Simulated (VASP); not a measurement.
# FeGe: Mössbauer parameters, 5 variants

FeGe, P2_13 (no. 198), 8 atoms in the cell. PBE, Moessbauer parameters; PAW potentials Ge_d, Fe_sv (PBE set).

| Cell | Quadrupole splitting of Fe (mm/s) | Contact field of Fe (T) | Time (s) |
|---|---|---|---|
| strain = -0.02 | -0.143 | -17.9 | 188 |
| strain = -0.01 | -0.105 | -18.1 | 165 |
| as given | -0.089 | -18.2 | 121 |
| strain = 0.01 | -0.098 | -18.4 | 166 |
| strain = 0.02 | 0.127 | -18.5 | 200 |

Limits: The strain is along z alone, with the lattice in the plane and the fractional coordinates held; the run is of a ferromagnetic state; the crystal's own order may differ; these potentials hold the 3s shell of Fe in the valence; contact fields depend strongly on where it sits; rows 1, 4: where the asymmetry is near 1, two components of opposite sign are almost equal, so the sign of Vzz can flip with a small change.

## Input of the first row

INCAR:
```
GGA      = PE             # functional
PREC     = Accurate       # precision mode
ENCUT    = 550            # plane-wave cutoff, eV
EDIFF    = 1E-7           # SCF threshold, eV
LREAL    = F              # projectors in reciprocal space
LASPH    = T              # aspherical terms in the spheres
ALGO     = Normal         # electronic algorithm
NELM     = 120            # most SCF steps
LWAVE    = F              # write WAVECAR
LCHARG   = F              # write CHGCAR
ISMEAR   = 0              # smearing method
SIGMA    = 0.02           # smearing width, eV
ISPIN    = 2              # spin polarisation
MAGMOM   = 0 0 0 0 3 3 3 3 # initial moments
LORBIT   = 11             # projections on sites
LMAXMIX  = 4              # l up to which the mixer works
KPAR     = 4            
LEFG     = T            
QUAD_EFG = -196 160     
LHYPERFINE= T            
NGYROMAG = -1.4897 1.3789
```

KPOINTS:
```
k-points
0
Gamma
  5 5 5
```

POSCAR:
```
FeGe
1.0
    4.6890000000      0.0000000000      0.0000000000
    0.0000000000      4.6890000000      0.0000000000
    0.0000000000      0.0000000000      4.5952200000
Ge Fe
4 4
Direct
    0.1580000000      0.3420000000      0.6580000000
    0.3420000000      0.6580000000      0.1580000000
    0.6580000000      0.1580000000      0.3420000000
    0.8420000000      0.8420000000      0.8420000000
    0.8650000000      0.6350000000      0.3650000000
    0.6350000000      0.3650000000      0.8650000000
    0.3650000000      0.8650000000      0.6350000000
    0.1350000000      0.1350000000      0.1350000000
```

Commands:
```
cat potpaw_PBE.64/Ge_d/POTCAR potpaw_PBE.64/Fe_sv/POTCAR > POTCAR
mpirun -np 4 vasp_std > vasp.out
```

VASP 6.6.1 took 188 s on 4 cores (Intel Xeon Platinum 8375C @ 2.90GHz (Ice Lake)), a shared host.
